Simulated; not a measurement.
## CsCl (CsCl type): gap against strain (xy shear, engineering strain (angle))

CsCl in the CsCl structure, relaxed with r2SCAN, then strained (xy shear, engineering strain (angle); angles, axes as in the cell below) with the atoms relaxed again within the symmetry that is left. It is cubic, Pm-3m (No. 221); conventional cell a = 4.141 Å, 35.50 Å³ an atom. Cs is surrounded by 8 Cl at 3.59 Å; Cl is surrounded by 8 Cs at 3.59 Å. The values are computed, spin-unpolarised, and not measurements.

```yaml
crystal:
  lattice:
    - [4.14068, 0.00000, 0.00000]
    - [0.00000, 4.14068, 0.00000]
    - [0.00000, 0.00000, 4.14068]
  atoms:
    - { symbol: Cs, position: [0.00000, 0.00000, 0.00000] }
    - { symbol: Cl, position: [0.50000, 0.50000, 0.50000] }
```

Gaps are the least over each mesh (PBE 6×6×6, r2SCAN 6×6×6, HSE06 4×4×4 when unstrained) and the special points, which keep their unstrained names; stress is the change from the unstrained cell, compression positive.

| strain (%) | gap, PBE (eV) | gap, r2SCAN (eV) | gap, HSE06 (eV) | edges, HSE06 | xy stress, r2SCAN (GPa) | energy rise, r2SCAN (meV/atom) |
| --- | --- | --- | --- | --- | --- | --- |
| -5.78 | 5.192 | 5.889 | 6.503 | Γ | +0.53 | 3.4 |
| 0.0 | 5.214 | 5.913 | 6.527 | Γ | 0.00 | 0.0 |
| +2.06 | 5.206 | 5.905 | 6.519 | Γ | -0.19 | 0.4 |

Task: Estimate the row for a strain of -1.74 %.

Result:

| strain (%) | gap, PBE (eV) | gap, r2SCAN (eV) | gap, HSE06 (eV) | edges, HSE06 | xy stress, r2SCAN (GPa) | energy rise, r2SCAN (meV/atom) |
| --- | --- | --- | --- | --- | --- | --- |
| -1.74 | 5.208 | 5.906 | 6.520 | Γ | +0.16 | 0.3 |

The runs are scalar-relativistic, without spin-orbit coupling.

The meshes of the hybrids are coarse, so their gaps aren't converged to the digits shown.

Wall times with 2 atoms in the input: PBE band structure, 1.2 s on 2 threads; PBE single point (3 runs), 0.86 to 1.6 s each on 4 threads; PBE relaxation, 2.1 s on 2 threads; r2SCAN single point (4 runs), 2 to 4.4 s each on 2 to 4 threads; r2SCAN relaxation, 6.2 s on 2 threads; HSE06 single point (4 runs), 14 to 27 s each on 2 to 4 threads. They ran on Arm Neoverse N1 or Arm Neoverse V2 (where recorded). The times give a sense of scale, and aren't a controlled comparison. Some hosts were shared with other jobs. The program was a development build.
